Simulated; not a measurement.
# Ta5N6 under strain — coordination and Ta-181 quadrupole coupling

Cell: a structure deposited in the COD, relaxed with PBE at fixed cell and then changed (z compressed by 2 %, ions relaxed).

```cif
data_structure
_symmetry_space_group_name_H-M 'P 1'
_symmetry_Int_Tables_number 1
_cell_length_a 5.1760
_cell_length_b 5.1760
_cell_length_c 10.1459
_cell_angle_alpha 90.000
_cell_angle_beta 90.000
_cell_angle_gamma 120.000
_cell_volume 235.40
loop_
_atom_site_label
_atom_site_type_symbol
_atom_site_fract_x
_atom_site_fract_y
_atom_site_fract_z
_atom_site_occupancy
Ta1 Ta 0.33333 0.66667 0.00000 1
Ta2 Ta 0.66667 0.33333 0.50000 1
Ta3 Ta 0.66667 0.33333 0.00000 1
Ta4 Ta 0.33333 0.66667 0.50000 1
Ta5 Ta 0.32486 0.00000 0.25000 1
Ta6 Ta 0.32486 0.32486 0.75000 1
Ta7 Ta 0.00000 0.32486 0.25000 1
Ta8 Ta 0.67514 0.00000 0.75000 1
Ta9 Ta 0.67514 0.67514 0.25000 1
Ta10 Ta 0.00000 0.67514 0.75000 1
N11 N 0.33584 0.00000 0.62075 1
N12 N 0.33584 0.33584 0.12075 1
N13 N 0.00000 0.33584 0.62075 1
N14 N 0.66416 0.00000 0.12075 1
N15 N 0.66416 0.66416 0.62075 1
N16 N 0.00000 0.66416 0.12075 1
N17 N 0.00000 0.66416 0.37925 1
N18 N 0.66416 0.66416 0.87925 1
N19 N 0.66416 0.00000 0.37925 1
N20 N 0.00000 0.33584 0.87925 1
N21 N 0.33584 0.33584 0.37925 1
N22 N 0.33584 0.00000 0.87925 1
```

Atoms are numbered from 1 in the order listed; like atoms form one site, named after its first atom.

Method: Kohn–Sham DFT, PBE, plane waves and PAW, scalar-relativistic, 420 eV cutoff, Γ-centred 8×8×4 k-points, Fermi–Dirac smearing 0.05 eV.

Q(Ta-181) = 3170 mb.

Q: Order the Ta environments from the weakest to the strongest quadrupole coupling.
A. Ta5: 6 N at 2.16–2.19 Å
B. Ta1: 6 N at 2.11 Å

A: B (123 MHz, η = 0.00), A (588 MHz, η = 0.19).

An axis of threefold or higher order runs through Ta1, so V_zz lies along it and η is zero.

The run finds no gap above 0.1 eV (a metal, or nearly one), so the gradients can move by 10 % or more with the k-mesh. Without spin–orbit coupling the gradients at and beside Ta can be off by some per cent, at some sites by more. With these PAW files V_zz is typically within 2 to 3 % of all-electron values, but misses above 10 % occur on Ta. At this changed cell the PBE pressure is 14 GPa.

Time and hardware: the run behind this (22 atoms in its input) needed 13 s on 4 threads of AMD EPYC 9R45 (Zen 5), with a peak memory of 1.4 GiB. Command: `dft run input.yaml --threads 4 --pin off --max-ram 8192MiB --backend cpu --events-out ev --progress --plain --runs-dir out`. The host was shared, and the program was a development build.
